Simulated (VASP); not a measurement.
# Pd (an interface model) in VASP: further runs

The runs below take Pd (an interface model) through relaxation of cell and atoms, single point, with PBE.

Everything below comes from runs of VASP 6.6.1. Logs are shortened: lines on timing, memory, paths and dates and some standing lists are left out, and cuts for length are marked.

## Step 1: The structure

The cell holds a interface, 18 atoms: a = 2.785 Å, b = 2.785 Å, c = 40.930 Å, α = 90.00°, β = 90.00°, γ = 120.00°.

The cell was built by a generator and needn't be a form met in nature.

## Step 2: Relaxation of cell and atoms, PBE

File INCAR:

```
  ALGO = Normal
  EDIFF = 1E-6
  EDIFFG = -0.01
  ENCUT = 520
  GGA = PE
  IBRION = 2
  ISIF = 3
  ISMEAR = 1
  KPAR = 4
  LASPH = T
  LATTICE_CONSTRAINTS = .FALSE. .FALSE. .TRUE.
  LCHARG = F
  LREAL = F
  LWAVE = F
  NELM = 120
  NSW = 90
  PREC = Accurate
  SIGMA = 0.1
```

File KPOINTS:

```
k-points
0
Gamma
  19 19 2
```

File POSCAR:

```
Pd
1.0
    2.7849541900      0.0000000000      0.0000000000
   -1.3924771500      2.4118411400      0.0000000000
    0.0000000000      0.0000000000     40.9303017000
Pd
18
Direct
    0.0000000000      0.0000000000      0.0000000000
    0.3333330000      0.6666670000      0.0555555500
    0.6666670000      0.3333330000      0.1111111100
    0.0000000000      0.0000000000      0.1666666600
    0.3333330000      0.6666670000      0.2222222100
    0.6666670000      0.3333330000      0.2777777600
    0.0000000000      0.0000000000      0.3333333200
    0.3333330000      0.6666670000      0.3888888700
    0.6666670000      0.3333330000      0.4444444200
    0.0000000000      0.0000000000      0.4999999800
    0.6666670000      0.3333330000      0.5555555300
    0.3333330000      0.6666670000      0.6111110800
    0.0000000000      0.0000000000      0.6666666600
    0.6666670000      0.3333330000      0.7222222100
    0.3333330000      0.6666670000      0.7777777600
    0.0000000000      0.0000000000      0.8333333200
    0.6666670000      0.3333330000      0.8888888700
    0.3333330000      0.6666670000      0.9444444200
```

Potentials or basis: VASP PAW PBE potentials, release 64 (Pd).

Command:

```console
> cat potpaw_PBE.64/Pd/POTCAR > POTCAR
> mpirun -np 4 vasp_std > vasp.out
```

OUTCAR:

```text
EDIFF = 1E-6
   EDIFFG = -0.01
   ENCUT = 520
   GGA = PE
   IBRION = 2
   ISIF = 3
   ISMEAR = 1
   LASPH = T
   LREAL = F
   NELM = 120
   NSW = 90
   PREC = Accurate

 ion  position               nearest neighbor table
   1  0.000  0.000  0.000-   2 2.78  18 2.78   2 2.78   2 2.78  18 2.78  18 2.78
   2  0.333  0.667  0.056-   1 2.78   3 2.78   3 2.78   1 2.78   1 2.78   3 2.78
   3  0.667  0.333  0.111-   4 2.78   2 2.78   2 2.78   4 2.78   4 2.78   2 2.78
   4  0.000  0.000  0.167-   3 2.78   5 2.78   3 2.78   5 2.78   3 2.78   5 2.78
   5  0.333  0.667  0.222-   6 2.78   4 2.78   6 2.78   4 2.78   4 2.78   6 2.78
   6  0.667  0.333  0.278-   5 2.78   5 2.78   7 2.78   7 2.78   7 2.78   5 2.78
[... 10 lines left out ...]
  17  0.667  0.333  0.889-  18 2.78  16 2.78  18 2.78  16 2.78  16 2.78  18 2.78
  18  0.333  0.667  0.944-  17 2.78  17 2.78   1 2.78   1 2.78   1 2.78  17 2.78

  LATTYP: Found a hexagonal cell.
 ALAT       =     2.7849541900
 C/A-ratio  =    14.6969389468

  Lattice vectors:

 A1 = (   2.7849541900,   0.0000000000,   0.0000000000)
 A2 = (  -1.3924771500,   2.4118411400,   0.0000000000)
 A3 = (   0.0000000000,   0.0000000000,  40.9303017000)

Analysis of symmetry for initial positions (statically):
=====================================================================
 Subroutine PRICEL returns:
 Original cell was already a primitive cell.

 Routine SETGRP: Setting up the symmetry group for a
 hexagonal supercell.

 Subroutine GETGRP returns: Found 24 space group operations
 (whereof 12 operations were pure point group operations)
 out of a pool of 24 trial point group operations.

The static configuration has the point symmetry D_3h.
 The point group associated with its full space group is D_6h.

Analysis of symmetry for dynamics (positions and initial velocities):
=====================================================================
 Subroutine PRICEL returns:
 Original cell was already a primitive cell.

 Routine SETGRP: Setting up the symmetry group for a
 hexagonal supercell.

 Subroutine GETGRP returns: Found 24 space group operations
 (whereof 12 operations were pure point group operations)
 out of a pool of 24 trial point group operations.

The dynamic configuration has the point symmetry D_3h.
 The point group associated with its full space group is D_6h.

 Subroutine INISYM returns: Found 24 space group operations
 (whereof 12 operations are pure point group operations),
 and found     1 'primitive' translations

----------------------------------------------------------------------------------------

                                     Primitive cell

  volume of cell :     274.9234

  direct lattice vectors                    reciprocal lattice vectors
     2.784954190  0.000000000  0.000000000     0.359072334  0.207310511  0.000000000
    -1.392477150  2.411841140  0.000000000     0.000000000  0.414621006  0.000000000
     0.000000000  0.000000000 40.930301700     0.000000000  0.000000000  0.024431777

  length of vectors
     2.784954190  2.784954272 40.930301700     0.414621018  0.414621006  0.024431777

  position of ions in fractional coordinates (direct lattice)
     0.000000000  0.000000000  0.000000000
     0.333333000  0.666667000  0.055555550
     0.666667000  0.333333000  0.111111110
     0.000000000  0.000000000  0.166666660
     0.333333000  0.666667000  0.222222210
     0.666667000  0.333333000  0.277777760
[... 10 lines left out ...]
     0.666667000  0.333333000  0.888888870
     0.333333000  0.666667000  0.944444420

  ion indices of the primitive-cell ions
   primitive index   ion index
                 1           1
                 2           2
                 3           3
                 4           4
                 5           5
                 6           6
[... 10 lines left out ...]
                17          17
                18          18

----------------------------------------------------------------------------------------

 KPOINTS: k-points

Automatic generation of k-mesh.
 Grid dimensions read from file:
 generate k-points for:   19   19    2

 Generating k-lattice:

  Cartesian coordinates                     Fractional coordinates (reciprocal lattice)
     0.018898544  0.010911080  0.000000000     0.052631579  0.000000000  0.000000000
     0.000000000  0.021822158  0.000000000     0.000000000  0.052631579  0.000000000
     0.000000000  0.000000000  0.012215888     0.000000000  0.000000000  0.500000000

  Length of vectors
     0.021822159  0.021822158  0.012215888

  Shift w.r.t. Gamma in fractional coordinates (k-lattice)
     0.000000000  0.000000000  0.000000000

 Subroutine IBZKPT returns following result:
 ===========================================

 Found     80 irreducible k-points:

 Following reciprocal coordinates:
            Coordinates               Weight
  0.000000  0.000000  0.000000      1.000000
  0.052632  0.000000  0.000000      6.000000
  0.105263  0.000000  0.000000      6.000000
  0.157895  0.000000  0.000000      6.000000
  0.210526 -0.000000  0.000000      6.000000
  0.263158  0.000000  0.000000      6.000000
[... 16 lines left out ...]
  0.263158  0.105263  0.000000     12.000000
  0.315789  0.105263  0.000000     12.000000
 [... further k-points ...]
   k-points           NKPTS =     80   k-points in BZ     NKDIM =     80   number of bands    NBANDS=    108
   number of dos      NEDOS =    301   number of ions     NIONS =     18
   total plane-waves  NPLWV = 184320
   dimension x,y,z NGX =    24 NGY =   24 NGZ =  320
   dimension x,y,z NGXF=    48 NGYF=   48 NGZF=  640
   ions per type =              18
   NGX,Y,Z   is equivalent  to a cutoff of  14.33, 14.33, 13.00 a.u.
   NGXF,Y,Z  is equivalent  to a cutoff of  28.65, 28.65, 25.99 a.u.
 SYSTEM =  unknown system
   PREC   = accura    normal or accurate (medium, high low for compatibility)
   ISTART =      0    job   : 0-new  1-cont  2-samecut
   ICHARG =      2    charge: 1-file 2-atom 10-const
   ISPIN  =      1    spin polarized calculation?
   LNONCOLLINEAR =      F non collinear calculations
   LSORBIT =      F    spin-orbit coupling
   LASPH  =      T    aspherical Exc in radial PAW
   ENCUT  =  520.0 eV  38.22 Ry    6.18 a.u.   5.18  5.18 76.10*2*pi/ulx,y,z
   NELM   =    120;   NELMIN=  2; NELMDL= -5     # of ELM steps
   EDIFF  = 0.1E-05   stopping-criterion for ELM
   LREAL  =      F    real-space projection
   EDIFFG = -.1E-01   stopping-criterion for IOM
   NSW    =     90    number of steps for IOM
   IBRION =      2    ionic relax: 0-MD 1-quasi-New 2-CG
   NFREE  =      1    steps in history (QN), initial steepest desc. (CG)
   ISIF   =      3    stress and relaxation
   ISYM   =      2    0-nonsym 1-usesym 2-fastsym
   POTIM  = 0.5000    time-step for ionic-motion
   TEBEG  =    0.0;   TEEND  =   0.0 temperature during run
   PSTRESS=    0.0 pullay stress
   NELECT =     180.0000    total number of electrons
   NUPDOWN=      -1.0000    fix difference up-down
   EMIN   =  10.00;   EMAX   =-10.00  energy-range for DOS
   EFERMI =   0.00;   METHOD = LEGACY
   ISMEAR =     1;   SIGMA  =   0.10  broadening in eV -4-tet -1-fermi 0-gaus
   EFERMI_NEDOS =   21; number of points for ismear=-14 and -15
   IALGO  =     38    algorithm
   IMIX   =      4    mixing-type and parameters
     AMIX     =   0.40;   BMIX     =  1.00
     AMIX_MAG =   1.60;   BMIX_MAG =  1.00
  volume/ion in A,a.u.               =      15.27       103.07
  Fermi-wavevector in a.u.,A,eV,Ry     =   1.421549  2.686338 27.494666  2.020801
  Thomas-Fermi vector in A             =   2.542347
   LORBIT       =      0    0 simple, 1 ext, 2 COOP (PROOUT), +10 PAW based schemes
   GGA     = PE    functional components
   LHFCALC =     F    Hartree Fock is set to
   AEXX    =    0.0000 exact exchange contribution
   IVDW    =     0    specifies the selected vdW correction
   LEPSILON=     F    determine dielectric tensor
   LRPA    =     F    only Hartree local field effects (RPA)
 conjugate gradient relaxation of ions
 non-spin polarized calculation
 Methfessel and Paxton  Order N= 1 SIGMA  =   0.10
  energy-cutoff  :      520.00
  volume of cell :      274.92
 maximum number of plane-waves:      7457
 NGX is ok and might be reduce to    24
   NGX = 11   NGY = 11   NGZ =153

--------------------------------------- Ionic step        1  -------------------------------------------

 number of electron     180.0000032 magnetization

 Free energy of the ion-electron system (eV)
  ---------------------------------------------------
  ext. energy  EPLUGINS =         0.00000000
  ---------------------------------------------------
  free energy    TOTEN  =       -93.82549634 eV

  energy without entropy =      -93.81379360  energy(sigma->0) =      -93.82159543

------------------------ aborting loop because EDIFF is reached ----------------------------------------

  FORCE on cell =-STRESS in cart. coord.  units (eV):
  Direction    XX          YY          ZZ          XY          YZ          ZX
  --------------------------------------------------------------------------------------
  -------------------------------------------------------------------------------------
  Total        0.2247428      0.2247428      0.9122205     -0.0000000      0.0000000      0.0000000
  in kB        1.3097389      1.3097390      5.3161681     -0.0000000      0.0000000      0.0000000
  external PRESSURE =       2.6452154 kB  Pullay stress =       0.0000000 kB
[... 245 lines left out ...]
  energy  without entropy=      -93.8154807271  energy(sigma->0) =      -93.82350775

--------------------------------------- Ionic step        6  -------------------------------------------

 number of electron     180.0000034 magnetization

 Free energy of the ion-electron system (eV)
  ---------------------------------------------------
  ext. energy  EPLUGINS =         0.00000000
  ---------------------------------------------------
  free energy    TOTEN  =       -93.82760834 eV

  energy without entropy =      -93.81553484  energy(sigma->0) =      -93.82358384

 E-fermi :   9.1706     XC(G=0): -12.9539

 val. band max:        9.1706081922   @ k =   0.3158   0.1053   0.5000
 cond. band min:       9.1707202142   @ k =   0.3158   0.1053   0.5000
 fundamental gap:      0.0001120220
 Fermi energy:         9.1706433813

 k-point     1 :       0.0000    0.0000    0.0000
  band No.  band energies     occupation
      1       2.3139      2.00000
      2       2.4210      2.00000
      3       2.4238      2.00000
      4       2.7296      2.00000
      5       2.7426      2.00000
      6       3.2088      2.00000
[... 2509 lines left out ...]
    101      11.5900      0.00000
    102      12.7702      0.00000

 [... further k-points ...]

 [bands above 102 left out]

------------------------ aborting loop because EDIFF is reached ----------------------------------------

  FORCE on cell =-STRESS in cart. coord.  units (eV):
  Direction    XX          YY          ZZ          XY          YZ          ZX
  --------------------------------------------------------------------------------------
  -------------------------------------------------------------------------------------
  Total       -0.2327224     -0.2327224      0.0167923      0.0000000     -0.0000000      0.0000000
  in kB       -1.3533272     -1.3533273      0.0976506      0.0000000     -0.0000000      0.0000000
  external PRESSURE =      -0.8696680 kB  Pullay stress =       0.0000000 kB
[... 33 lines left out ...]
  FREE ENERGIE OF THE ION-ELECTRON SYSTEM (eV)
  ---------------------------------------------------
  free  energy   TOTEN  =       -93.8276083444 eV

  energy  without entropy=      -93.8155348400  energy(sigma->0) =      -93.82358384

 reached required accuracy - stopping structural energy minimisation
```

Run time: 64 min. Hardware: 4 MPI ranks of Intel Xeon Platinum 8375C at 2.90GHz (Ice Lake), shared host; peak memory 1.6 GiB.

Results:

```
Free energy                            : -93.8276 eV
Relaxed volume                         : 15.31 Å³/atom
Relaxed cell                           : a = 2.785 Å, b = 2.785 Å, c = 41.018 Å, α = 90.00°, β = 90.00°, γ = 120.00°
Space group after relaxing (to 0.05 Å) : P6_3/mmc (No. 194)
Energy gained by relaxing              : 0.1 meV/atom
Ionic steps                            : 6
Pressure after relaxing                : -0.1 GPa
Largest force after relaxing           : 0.010 eV/Å
Band gap on the k mesh                 : none (metal or under the smearing width)
```

Forces on the atoms (eV/Å):
```
Pd   0.000  0.000  0.000
Pd   0.000  0.000 -0.002
Pd   0.000  0.000  0.010
Pd   0.000  0.000  0.010
Pd   0.000  0.000  0.002
Pd   0.000  0.000 -0.002
Pd   0.000  0.000 -0.010
Pd   0.000  0.000 -0.010
Pd   0.000  0.000  0.002
Pd   0.000  0.000  0.000
Pd   0.000  0.000 -0.002
Pd   0.000  0.000  0.010
Pd   0.000  0.000  0.010
Pd   0.000  0.000  0.002
Pd   0.000  0.000 -0.002
Pd   0.000  0.000 -0.010
Pd   0.000  0.000 -0.010
Pd   0.000  0.000  0.002
```

Step by step:
```csv
step,energy change (eV),largest force (eV/Å),pressure (GPa),volume (Å³)
1,0.0000,0.0657,0.26,274.92
2,-0.0016,0.0344,-0.14,275.60
3,-0.0016,0.0325,-0.16,275.64
4,-0.0019,0.0182,-0.13,275.58
5,-0.0020,0.0189,-0.08,275.49
6,-0.0021,0.0099,-0.09,275.52
```

Final structure:
```cif
data_structure
_symmetry_space_group_name_H-M 'P 1'
_symmetry_Int_Tables_number 1
_cell_length_a 2.7850
_cell_length_b 2.7850
_cell_length_c 41.0184
_cell_angle_alpha 90.000
_cell_angle_beta 90.000
_cell_angle_gamma 120.000
_cell_volume 275.52
loop_
_atom_site_label
_atom_site_type_symbol
_atom_site_fract_x
_atom_site_fract_y
_atom_site_fract_z
_atom_site_occupancy
Pd1 Pd 0.00000 0.00000 0.00000 1
Pd2 Pd 0.33333 0.66667 0.05577 1
Pd3 Pd 0.66667 0.33333 0.11118 1
Pd4 Pd 0.00000 0.00000 0.16666 1
Pd5 Pd 0.33333 0.66667 0.22221 1
Pd6 Pd 0.66667 0.33333 0.27779 1
Pd7 Pd 0.00000 0.00000 0.33334 1
Pd8 Pd 0.33333 0.66667 0.38882 1
Pd9 Pd 0.66667 0.33333 0.44423 1
Pd10 Pd 0.00000 0.00000 0.50000 1
Pd11 Pd 0.66667 0.33333 0.55577 1
Pd12 Pd 0.33333 0.66667 0.61118 1
Pd13 Pd 0.00000 0.00000 0.66666 1
Pd14 Pd 0.66667 0.33333 0.72221 1
Pd15 Pd 0.33333 0.66667 0.77779 1
Pd16 Pd 0.00000 0.00000 0.83334 1
Pd17 Pd 0.66667 0.33333 0.88882 1
Pd18 Pd 0.33333 0.66667 0.94423 1
```

Levels at points of the mesh, in eV from the Fermi level:
| k point | band 86 | band 87 | band 88 | band 89 | band 90 | band 91 | band 92 | band 93 | band 94 | band 95 |
| --- | --- | --- | --- | --- | --- | --- | --- | --- | --- | --- |
| (0.00, 0.00, 0.00) | -0.88 | -0.88 | -0.79 | -0.79 | -0.59 | -0.59 | -0.52 | -0.52 | -0.50 | -0.49 |
| (0.00, 0.00, 0.50) | -0.96 | -0.96 | -0.96 | -0.70 | -0.70 | -0.70 | -0.70 | -0.42 | -0.42 | -0.42 |

## Step 3: Single point, PBE

This run uses another cell than the first one, of 15.31 Å³/atom, 1.002 times its volume.

File INCAR:

```
PREC = Accurate
ENCUT = 520
EDIFF = 1E-6
ISMEAR = 1
SIGMA = 0.1
LREAL = False
LASPH = True
NELM = 80
ALGO = Normal
ISIF = 2
LWAVE = False
LCHARG = False
GGA = PE
KPAR = 4
```

File KPOINTS:

```
regular mesh
0
Gamma
  19 19 2
```

File POSCAR:

```
Pd                                      
1.0
    2.7849541900      0.0000000000      0.0000000000
   -1.3924771500      2.4118411400      0.0000000000
    0.0000000000      0.0000000000     41.0184421626
  Pd            
    18
Direct
     1.0000000000000000    0.0000000000000000    0.0000000000000000
     0.3333330000000032    0.6666669999999968    0.0557675996982144
     0.6666669999999968    0.3333330000000032    0.1111802239666699
     1.0000000000000000    0.0000000000000000    0.1666566643243877
     0.3333330000000032    0.6666669999999968    0.2222105320146137
     0.6666669999999968    0.3333330000000032    0.2777894379853838
     1.0000000000000000    0.0000000000000000    0.3333433156756107
     0.3333330000000032    0.6666669999999968    0.3888197560333356
     0.6666669999999968    0.3333330000000032    0.4442323703017902
     0.0000000000000000    1.0000000000000000    0.4999999799999983
     0.6666669999999968    0.3333330000000032    0.5557675796982127
     0.3333330000000032    0.6666669999999968    0.6111801939666675
     1.0000000000000000    0.0000000000000000    0.6666566643243877
     0.6666669999999968    0.3333330000000032    0.7222105320146136
     0.3333330000000032    0.6666669999999968    0.7777894379853839
     1.0000000000000000    0.0000000000000000    0.8333433156756106
     0.6666669999999968    0.3333330000000032    0.8888197560333355
     0.3333330000000032    0.6666669999999968    0.9442323703017832
```

Potentials or basis: VASP PAW PBE potentials, release 64 (Pd).

Command:

```console
> cat potpaw_PBE.64/Pd/POTCAR > POTCAR
> mpirun -np 4 vasp_std > vasp.out
```

It took 22 min on 4 MPI ranks of Intel Xeon Platinum 8375C at 2.90GHz (Ice Lake), shared host; peak memory 1.5 GiB.

The run converged. Its results:

| Item | Value |
| --- | --- |
| Free energy | -93.8280 eV |
| Pressure | -0.1 GPa |
| Largest force | 0.010 eV/Å |
| Band gap on the k mesh | none (metal or under the smearing width) |

Forces on the atoms (eV/Å):
```
Pd   0.000  0.000  0.000
Pd   0.000  0.000 -0.003
Pd   0.000  0.000  0.009
Pd   0.000  0.000  0.010
Pd   0.000  0.000  0.002
Pd   0.000  0.000 -0.002
Pd   0.000  0.000 -0.010
Pd   0.000  0.000 -0.009
Pd   0.000  0.000  0.003
Pd   0.000  0.000  0.000
Pd   0.000  0.000 -0.003
Pd   0.000  0.000  0.009
Pd   0.000  0.000  0.010
Pd   0.000  0.000  0.002
Pd   0.000  0.000 -0.002
Pd   0.000  0.000 -0.010
Pd   0.000  0.000 -0.009
Pd   0.000  0.000  0.003
```

Stress tensor (GPa, compression positive):
```
-0.15  0.00  0.00
 0.00 -0.15  0.00
 0.00  0.00  0.00
```

Levels at points of the mesh, in eV from the Fermi level:
| k point | band 87 | band 88 | band 89 | band 90 | band 91 | band 92 | band 93 | band 94 |
| --- | --- | --- | --- | --- | --- | --- | --- | --- |
| (0.00, 0.00, 0.00) | -0.88 | -0.79 | -0.79 | -0.59 | -0.59 | -0.52 | -0.52 | -0.50 |
| (0.00, 0.00, 0.50) | -0.96 | -0.96 | -0.70 | -0.70 | -0.70 | -0.70 | -0.42 | -0.42 |
